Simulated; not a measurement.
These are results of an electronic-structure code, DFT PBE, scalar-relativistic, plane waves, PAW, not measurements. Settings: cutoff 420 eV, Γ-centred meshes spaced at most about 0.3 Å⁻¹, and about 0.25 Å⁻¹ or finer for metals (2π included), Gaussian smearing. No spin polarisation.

Temperature and zero-point effects are left out.

Two relaxed structures of Ta₂CN:

1.

```xyz
8
Lattice="3.1145 0.0000 0.0000 -1.5572 2.6972 0.0000 0.0000 0.0000 10.6768" Properties=species:S:1:pos:R:3 pbc="T T T"
Ta    0.0000    1.7981    6.6087
Ta    1.5572    0.8991    4.0680
Ta    1.5572    0.8991    1.2703
Ta    0.0000    1.7981    9.4064
C     0.0000    1.7981    2.6692
C     1.5572    0.8991    8.0076
N     0.0000    0.0000    5.3384
N     0.0000    0.0000    0.0000
```

2.

```xyz
4
Lattice="3.1415 0.0000 0.0000 0.0000 3.1415 0.0000 0.0000 0.0000 4.4528" Properties=species:S:1:pos:R:3 pbc="T T T"
Ta    0.0000    0.0000    0.0000
Ta    1.5708    1.5708    2.2264
C     0.0000    0.0000    2.2264
N     1.5708    1.5708    0.0000
```

Question: Which is lower in energy, and by how much?

Answer: Cell 2 is lower, by 76 meV/atom. Cell 1 has space group P6_3/mmc (No. 194), 11.2 Å³/atom and no gap on its mesh; cell 2 has C and N ordered on rock salt sites, space group P4/mmm (No. 123), 11.0 Å³/atom and no gap. Counting C or N atoms around Ta (for each partner element, those within 1.25 times its shortest distance or 1.15 times the sum of covalent radii, where it is the nearest in units of that sum or under 1.3), cell 1 and cell 2 both have Ta 6. Origin: cell 1, invented; cell 2, reached from a Materials Project cell. The lowest form computed isn't among them: it has C and N ordered on rock salt sites, space group R-3m (No. 166), 11.1 Å³/atom and lies 42 meV/atom below the best shown.

Spin–orbit coupling, which can matter for Ta, is left out. Cells relaxed within their symmetry can be saddle points. Some candidate types were left out of the draw beforehand, so a known form may be missing.
